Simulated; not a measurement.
An input:

```yaml
crystal:
  lattice:
    - [14.0, 0.0, 0.0]
    - [0.0, 14.4, 0.0]
    - [0.0, 0.0, 14.8]
  atoms:
    - { symbol: Mo, position: [0.5, 0.5, 0.5], spin: 6.0 }
  symmetry: { detect: false, time_reversal: true }
hamiltonian:
  xc: pbe
  pseudopotentials:
    kind: paw
    paw:
      Mo: "pseudopotentials/Mo.paw"
basis:
  ecutwfc: 420
  fft_grid_basis: typed
kpoints:
  mp_grid: { grid: [1, 1, 1], shift: [0, 0, 0] }
magnetization:
  spin_polarized: true
scf:
  occupations: { method: fermi_dirac, width: 0.01 }
```

Output

```
Engine: dft, aarch64-unknown-linux-gnu
Pseudopotentials: kind: paw
Pseudopotential: Mo, paw, valence charge 14, recommended cutoff 420 eV (normal) 
Functional definition: PBE
  parameter kappa = 0.804
  parameter beta = 0.06672455060314922
  exchange = pbe_x(kappa = kappa, mu = beta*pi^2/3)
  correlation = pbe_c(beta = beta)
Crystal: 1 atoms, lattice volume = 2983.680 Å³
Basis set: ecut = 420 eV, 58327 PW (Γ)
Bands: 14, of which v1, the nominal top of the filled ones, is band 7 counted from 1 (6 counted from 0)
Symmetry: 1 space group operations
k-points: 1
Non-local potential: Mo, projectors of the file, l = 0: 3, l = 1: 2, l = 2: 2, l = 3: 1
PAW form: soft (Blöchl's): semilocal exchange-correlation on the pseudo side does not see the compensation charge
PAW one-centre angular grid: Mo, 590 points (default); XC on 64 Gauss nodes
Initial density: superposition of atomic densities (neutral atoms: chi_scale 0, normalization atom)
Starting moments: Σ|m| = 6 μB on 1 of 1 site
Initial wavefunctions: pseudopotential atomic-orbital guess
Functional: x = pbe(κ = 0.804, μ = 0.2195149727645171), c = pbe(β = 0.06672455060314922)
iter 1 solved again at ethr=5.48e-4 eV; its pass at ethr=3.10e-3 eV (dr2=7.67e-2 eV) is discarded
SCF iter   1: F=—  HF=-4949.709298 eV  |F-HF|=—  |Δ(HF+E_count)|=         —  Δρ=8.82e-4 (↑8.82e-4 ↓4.74e-4)  dr2=8.30e-2  dr2_m=7.08e-3  M=6.000 μB ∫|m|=6.006 μB  β_m=0.30  ethr=5.48e-4  ⟨swp⟩=1.0  Hψ=229  notcnv=0
Mixer restart at iter 1: flushing history
eigensolver tolerance schedule calibrated: the retry pair's looser diagonalisation under-reported the residual by θ = 0.08 (0.10/decade); ethr = c·dr2/N_el runs at the constant in force after the calibration composes with the one it found (an armed cap, an earlier calibration), c = 1.0e-1
spin=Collinear: Resta preconditioning applied to the charge; magnetization (m = ρ↑ − ρ↓) channel mixes plain (no charge-response kernel on spin).
SCF iter   2: F=—  HF=-4949.708447 eV  |F-HF|=—  |Δ(HF+E_count)|=   8.51e-4  Δρ=4.72e-4 (↑4.72e-4 ↓2.76e-4)  dr2=1.33e-2  dr2_m=3.22e-3  M=6.000 μB ∫|m|=6.006 μB  β_m=0.39  ethr=5.48e-4  ⟨swp⟩=3.0  Hψ=61  notcnv=0
SCF iter   3: F=—  HF=-4949.711652 eV  |F-HF|=—  |Δ(HF+E_count)|=   3.21e-3  Δρ=2.69e-4 (↑2.69e-4 ↓1.32e-4)  dr2=1.07e-3  dr2_m=1.02e-3  M=6.000 μB ∫|m|=6.006 μB  β_m=0.61  ethr=9.44e-5  ⟨swp⟩=3.0  Hψ=70  notcnv=0
SCF iter   4: F=—  HF=-4949.711495 eV  |F-HF|=—  |Δ(HF+E_count)|=   1.57e-4  Δρ=2.85e-5 (↑2.55e-5 ↓2.85e-5)  dr2=3.63e-6  dr2_m=1.86e-5  M=6.000 μB ∫|m|=6.006 μB  β_m=0.72  ethr=7.58e-6  ⟨swp⟩=5.0  Hψ=83  notcnv=0
SCF iter   5: F=—  HF=-4949.711554 eV  |F-HF|=—  |Δ(HF+E_count)|=   5.89e-5  Δρ=3.68e-6 (↑3.68e-6 ↓9.44e-7)  dr2=1.22e-6  dr2_m=9.48e-8  M=6.000 μB ∫|m|=6.006 μB  β_m=0.81  ethr=2.58e-8  ⟨swp⟩=3.5  Hψ=68  notcnv=0  defer=4
SCF iter   6: F=—  HF=-4949.711556 eV  |F-HF|=—  |Δ(HF+E_count)|=   1.64e-6  Δρ=3.39e-7 (↑3.39e-7 ↓1.81e-7)  dr2=1.48e-8  dr2_m=6.56e-10  M=6.000 μB ∫|m|=6.006 μB  β_m=0.66  ethr=8.71e-9  ⟨swp⟩=2.5  Hψ=41  notcnv=0  defer=4
iter 7 met the thresholds in force, and the SCF goes on: an eigenvalue changes by 3.59 meV, over its tolerance of 0.05 meV (output.eigenvalues, Limitations)
SCF iter   7: F=-4949.711556 eV  HF=-4949.711556 eV  |F-HF|=4.57e-8  |Δ(HF+E_count)|=   1.03e-9  Δρ=1.14e-7 (↑1.14e-7 ↓5.35e-8)  dr2=3.84e-10  dr2_m=1.27e-10  M=6.000 μB ∫|m|=6.006 μB  β_m=0.73  ethr=1.05e-10  ⟨swp⟩=1.0  Hψ=76  notcnv=0
iter 8 met the thresholds in force, and the SCF goes on: an eigenvalue changes by 1.35 meV, over its tolerance of 0.50 meV (output.eigenvalues, Limitations)
SCF iter   8: F=-4949.711556 eV  HF=-4949.711556 eV  |F-HF|=9.09e-11  |Δ(HF+E_count)|=   4.61e-8  Δρ=1.96e-8 (↑1.96e-8 ↓1.36e-8)  dr2=1.44e-12  dr2_m=7.26e-12  M=6.000 μB ∫|m|=6.006 μB  β_m=1.00  ethr=2.73e-12  ⟨swp⟩=1.0  Hψ=78  notcnv=0
Mixer restart at iter 8: flushing history
SCF iter   9: F=-4949.711556 eV  HF=-4949.711556 eV  |F-HF|=1.82e-12  |Δ(HF+E_count)|=  8.55e-11  Δρ=1.98e-9 (↑1.93e-9 ↓1.98e-9)  dr2=4.78e-13  dr2_m=5.80e-14  M=6.000 μB ∫|m|=6.006 μB  ethr=1.00e-12  ⟨swp⟩=1.0  Hψ=67  notcnv=0
SCF 1 converged in 9 iterations: F = -4949.711556 eV  dr2 = 4.78e-13
iteration 9: the least curvature of the free energy that was read at this close is 0.791 (0.928 in the run's own bands): not negative
SCF converged after 9 iterations
an eigenvalue changed by more than its tolerance at an iteration that met the thresholds in force, so the SCF went on 2 times, its first undamped step at iteration 8: the last check found none over its tolerance
Magnetization: 6.0000 μB (10.0000 up, 4.0000 down)
Absolute magnetization: 6.0060 μB (∫|ρ↑−ρ↓|, with the PAW one-centre terms)
Spin contamination: 0.0006 ħ² per cell (⟨S²⟩ above its minimum at these occupations)
Per-site moments (μB) at R_I (Å): [(5.999877090699046, 5.775)]
Free energy (F): -4949.711556 eV
Harris-Foulkes:  -4949.711556 eV  (|F-HF|=1.82e-12)
Internal energy: -4949.711556 eV  (E = F + TS)
E sigma→0 (E₀):  -4949.711556 eV
Fermi energy:    -2.965585 eV
--- Per-component energies (eV) ---
  E_band       = -377.767526
  E_kinetic    = 441.236202
  E_local      = -3162.118134  (includes V_loc(G=0)·N_el)
  E_nonlocal   = 151.491419
  E_hartree    = 1281.701503
  E_xc         = -179.431827
  E_vxc        = -223.327835  (∫ρ·V_xc dr)
  E_paw        = -3204.689069  (= ΣΔE_a)
  E_vpaw       = -148.452199  (= ΣTr[D̂ρ^β])
  E_aug_tail   = 0.000045  (compensation charges beyond the density's cutoff)
  E_ewald      = -277.901696
  E_smearing   = -0.000000  (= −TS)
  E_closure    = -0.000000  (closes the sum)
  Σ components = -4949.711556   (vs F -4949.711556, Δ=0.00e0)
--- Band table (eV) ---
  k-point 0 ↑: bands = ["-64.6274", "-38.9213", "-38.9213", "-38.9213", "-4.4680", "-4.4263", "-4.4263", "-4.4263", "-4.4263", "-4.4263", "-1.1526", "-1.1513", "-1.1497", "-0.1150"]
  k-point 0 ↓: bands = ["-61.9697", "-35.9357", "-35.9357", "-35.9357", "-1.5210", "-1.0338", "-1.0336", "-1.0334", "-1.0334", "-1.0334", "0.2179", "0.7344", "0.7663", "0.8009"]
```

Run time: the run behind this took 28 s of wall time on 2 threads (processor not recorded). The program was a development build.
